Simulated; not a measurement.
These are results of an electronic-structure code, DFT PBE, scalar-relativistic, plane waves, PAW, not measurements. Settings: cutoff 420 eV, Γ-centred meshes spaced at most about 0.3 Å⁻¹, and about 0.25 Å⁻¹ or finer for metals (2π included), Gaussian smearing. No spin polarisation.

All energies are static (0 K, no zero-point motion).

Task: Which of these relaxed structures of Cd3F is the lowest in energy?
1.

```xyz
4
Lattice="3.1842 0.0000 0.0000 0.0000 3.1842 0.0000 0.0000 0.0000 7.6992" Properties=species:S:1:pos:R:3 pbc="T T T"
Cd    1.5921    1.5921    6.0383
Cd    0.0000    0.0000    3.8496
Cd    1.5921    1.5921    1.6609
F     0.0000    0.0000    0.0000
```

2.

```xyz
4
Lattice="0.0000 3.4600 3.4600 3.4600 0.0000 3.4600 3.4600 3.4600 0.0000" Properties=species:S:1:pos:R:3 pbc="T T T"
Cd    3.4600    3.4600    3.4600
Cd    1.7300    1.7300    1.7300
Cd    5.1900    5.1900    5.1900
F     0.0000    0.0000    0.0000
```

3.

```xyz
8
Lattice="5.4916 0.0000 0.0000 0.0000 5.4916 0.0000 0.0000 0.0000 5.4916" Properties=species:S:1:pos:R:3 pbc="T T T"
Cd    1.3729    0.0000    2.7458
Cd    4.1187    0.0000    2.7458
Cd    0.0000    2.7458    1.3729
Cd    0.0000    2.7458    4.1187
Cd    2.7458    4.1187    0.0000
Cd    2.7458    1.3729    0.0000
F     0.0000    0.0000    0.0000
F     2.7458    2.7458    2.7458
```

Result: 1. The next of these, cell 3, lies 80 meV/atom higher. Forms: cell 1 P4/mmm; cell 3 Pm-3n; cell 2 BiF3 (D0_3) type, Fm-3m. Counting Cd atoms around F (those within 1.25 times the shortest such distance or 1.15 times the sum of covalent radii, 1.27 where that leaves under three; a plus sign parts nearer from farther groups; the shortest distance is added where it exceeds 1.18 times the sum of covalent radii): cell 1 has F 8 from 2.8 Å; cell 3 has F 12 from 3.1 Å; cell 2 has F 8+6 from 3.0 Å. All come from invented guesses. The lowest form computed isn't among them: it has space group R-3c (No. 167), 20.9 Å³/atom and lies 26 meV/atom below the best shown.

For metals, differences of a few meV/atom aren't resolved. In P4/mmm, Fm-3m an odd number of electrons in the primitive cell allows no gap without spin; a larger cell or a magnetic state could open one. Cells relaxed within their symmetry can be saddle points. Some candidate types were left out of the draw beforehand, so a known form may be missing.
